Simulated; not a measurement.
**Structure relaxation of Ge₂P**

The calculation used DFT PBE, scalar-relativistic, plane waves, PAW. Cutoff 420 eV, Γ-centred k mesh, Gaussian smearing, no spin polarisation in the final step.

The start puts Ge₂P on the AlB2 structure type (P6/mmm, No. 191), with P in place of Al, Ge in place of B, at a guessed volume.

```xyz
3
Lattice="3.7530 0.0000 0.0000 -1.8765 3.2502 0.0000 0.0000 0.0000 4.0522" Properties=species:S:1:pos:R:3 pbc="T T T"
Ge    0.0000    2.1668    2.0261
Ge    1.8765    1.0834    2.0261
P     0.0000    0.0000    0.0000
```

Cell and atoms relax at zero pressure; the relaxation can't lower the symmetry of the start. After a coarse first stage the cell is made exact in the group found at 0.06 Å.

Energies over the elements count from the elements' standard structures at the same level, with no empirical corrections.

Problem. Which crystal results?

Solution. It keeps P6/mmm (No. 191), but not the shape of the type it started on. Conventional cell: a = 4.751 Å, c = 2.732 Å. Ge has 5 Ge at 2.73–2.74 Å and 6 P at 3.06 Å; P is coordinated by 2 P at 2.73 Å and 12 Ge at 3.06 Å.

```cif
data_structure
_symmetry_space_group_name_H-M 'P6/mmm'
_symmetry_Int_Tables_number 191
_cell_length_a 4.7515
_cell_length_b 4.7515
_cell_length_c 2.7322
_cell_angle_alpha 90.000
_cell_angle_beta 90.000
_cell_angle_gamma 120.000
_cell_volume 53.42
loop_
_atom_site_label
_atom_site_type_symbol
_atom_site_symmetry_multiplicity
_atom_site_Wyckoff_symbol
_atom_site_fract_x
_atom_site_fract_y
_atom_site_fract_z
_atom_site_occupancy
Ge1 Ge 2 d 0.33333 0.66667 0.50000 1
P1 P 1 a 0.00000 0.00000 0.00000 1
```

Problem. What are its volume, energy, density and gap?

Solution. The volume per atom is 17.81 Å³, the density is 5.48 g/cm³ and the energy over the elements is 0.51 eV/atom. The gap on the 12×12×16 mesh is 0 eV (a metal).

The final run used a 12×12×16 mesh on its 3-atom cell and 0.10 eV smearing. For metals, differences of a few meV/atom aren't resolved. Symmetry constrained the relaxation, so the result can be a saddle point.

Cost: 6 timed runs behind this (inputs of 2 to 4 atoms) took 1.4 to 94 s of wall time each (median 8.7 s), on one thread (processor not recorded). Among them: PBE single point, 2.6 s; PBE cell relaxation (3 runs), 12 to 94 s each. Launch command of the longest: `dft run input.yaml --threads 1 --pin off --max-ram 2560MiB --backend cpu --events-out ev --progress --plain --runs-dir out`. Each time covers all that its run computed. The program was a development build.
